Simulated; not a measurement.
The calculation used DFT PBE, scalar-relativistic, plane waves, PAW. All cells share a 420 eV cutoff and Γ-centred k meshes spaced at most about 0.3 Å⁻¹ (about 0.25 or finer for metals, 2π included). No spin polarisation in the final relaxations.

Each of these unrelaxed guesses is relaxed in cell and atoms within its symmetry. A guess keeps its type if space group and coordination stay and the shape of the cell changes little (axis ratios within about 15 %, angles within 6°); the volume may change.

1. Hf2Ti3N5 (collinear spin from parallel moments)

Space group I4/mmm (No. 139). a = 3.355 Å, b = 3.355 Å, c = 23.722 Å, α = 90.00°, β = 90.00°, γ = 90.00°
| atom | site | symmetry | x | y | z |
| --- | --- | --- | --- | --- | --- |
| Hf | 4e | 4mm | 0.0000 | 0.0000 | 0.2000 |
| Ti | 2a | 4/mmm | 0.0000 | 0.0000 | 0.0000 |
| Ti | 4e | 4mm | 0.5000 | 0.5000 | 0.1000 |
| N | 4e | 4mm | 0.0000 | 0.0000 | 0.1000 |
| N | 4e | 4mm | 0.5000 | 0.5000 | 0.2000 |
| N | 2b | 4/mmm | 0.5000 | 0.5000 | 0.0000 |

2. YF5

Space group P4mm (No. 99). a = 4.234 Å, b = 4.234 Å, c = 4.878 Å, α = 90.00°, β = 90.00°, γ = 90.00°
| atom | site | symmetry | x | y | z |
| --- | --- | --- | --- | --- | --- |
| Y | 1b | 4mm | 0.5000 | 0.5000 | 0.8452 |
| F | 4e | .m. | 0.1812 | 0.0000 | 0.3159 |
| F | 1b | 4mm | 0.5000 | 0.5000 | 0.3959 |

3. GaP2

Space group P6_3/mmc (No. 194). a = 4.457 Å, b = 4.457 Å, c = 7.049 Å, α = 90.00°, β = 90.00°, γ = 120.00°
| atom | site | symmetry | x | y | z |
| --- | --- | --- | --- | --- | --- |
| Ga | 2b | -6m2 | 0.0000 | 0.0000 | 0.2500 |
| P | 4f | 3m. | 0.3333 | 0.6667 | 0.4540 |

Task: Which guesses survive the relaxation?

Result: Guess 1 keeps its type.

```json
{"guess": "1", "kept": "yes", "start group": "I4/mmm", "end group": "I4/mmm", "V start (Å³/atom)": "13.3", "V end": "10.6", "b/a and c/a, end over start": "1.00, 1.00", "nearest neighbours start": "Hf 6, N 6, Ti 6", "nearest neighbours end": "Hf 6, N 6, Ti 6"}
{"guess": "2", "kept": "no", "start group": "P4mm", "end group": "P4/mmm", "V start (Å³/atom)": "14.6", "V end": "17.0", "b/a and c/a, end over start": "-", "nearest neighbours start": "F 1/2, Y 1", "nearest neighbours end": "F 1/2, Y 2"}
{"guess": "3", "kept": "no", "start group": "P6_3/mmc", "end group": "P6_3/mmc", "V start (Å³/atom)": "20.2", "V end": "16.8", "b/a and c/a, end over start": "1.00, 1.81", "nearest neighbours start": "Ga 12, P 7", "nearest neighbours end": "Ga 6, P 6"}
```

Neighbours count within 15 % of an atom's shortest distance; end groups are read at 0.02 Å (0.05 Å in metals).

These runs have no spin–orbit coupling, which can matter for Hf. Cells relaxed within their symmetry can be saddle points.

In counts of neighbours, a slash parts the counts of unlike sites.

Run times: 3 of the runs behind this (PBE cell relaxation; inputs of 6 to 10 atoms) needed 2 to 6.6 min of wall time each, on 1 to 4 threads of Intel Xeon at 2.5 GHz (Skylake/Cascade Lake). Launch command of the longest: `dft run input.yaml --threads 4 --pin off --max-ram 8192MiB --backend cpu --events-out ev --progress --plain --runs-dir out`. The hosts were shared with other jobs. The program was a development build.
